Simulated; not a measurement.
Theory: DFT PBE, scalar-relativistic, plane waves, PAW. Settings: cutoff 420 eV, Γ-centred meshes spaced at most about 0.3 Å⁻¹ (2π included), Gaussian smearing. No spin polarisation in the final relaxations.

All energies are static (0 K, no zero-point motion).

Two relaxed structures of Cd4TeSe3:

A.

Space group P-4m2 (No. 115). a = 4.464 Å, b = 4.464 Å, c = 12.559 Å, α = 90.00°, β = 90.00°, γ = 90.00°
```csv
atom,site,symmetry,x,y,z
Cd,2g,2mm.,0.5000,0.0000,0.8800
Cd,2g,2mm.,0.5000,0.0000,0.3613
Te,1d,-4m2,0.0000,0.0000,0.5000
Se,1a,-4m2,0.0000,0.0000,0.0000
Se,2f,2mm.,0.5000,0.5000,0.2404
```

B.

Space group P-43m (No. 215). a = 6.302 Å, b = 6.302 Å, c = 6.302 Å, α = 90.00°, β = 90.00°, γ = 90.00°
| atom | site | symmetry | x | y | z |
| --- | --- | --- | --- | --- | --- |
| Cd | 4e | .3m | 0.7584 | 0.7584 | 0.7584 |
| Te | 1b | -43m | 0.5000 | 0.5000 | 0.5000 |
| Se | 3d | -42.m | 0.0000 | 0.0000 | 0.5000 |

**Question.** Which placement of the atoms is lower in energy, and by how much?

**Answer.** They are level within the accuracy (1 meV/atom apart, with A the lower in these runs). The two share one framework of sites and differ in which element sits where. A has Te and Se ordered on zinc blende sites, space group P-4m2 (No. 115), 31.3 Å³/atom and a gap of 0.38 eV on its mesh; B has Te and Se ordered on zinc blende sites, space group P-43m (No. 215), 31.3 Å³/atom and a gap of 0.43 eV. Counting Se or Te atoms around Cd (for each partner element, those within 1.25 times its shortest distance or 1.15 times the sum of covalent radii, where it is the nearest in units of that sum or under 1.3), A and B both have Cd 4. Both come from invented guesses.

These runs have no spin–orbit coupling, which can matter for Te. Kohn–Sham gaps at this level usually fall short of measured ones. The missing spin–orbit coupling can work the other way here. With atoms moved at random, P-43m came back. Other cells relaxed within their symmetry can be saddle points.

Of two of the runs behind this (PBE cell relaxation; inputs of 8 atoms), the shorter took 5.3 min of wall time and the longer 11 min, on one thread of Intel Xeon at 2.5 GHz (Skylake/Cascade Lake). Launch command: `dft run input.yaml --threads 1 --pin off --max-ram 2560MiB --backend cpu --events-out ev --progress --plain --runs-dir out`. The hosts were shared, and the program was a development build.
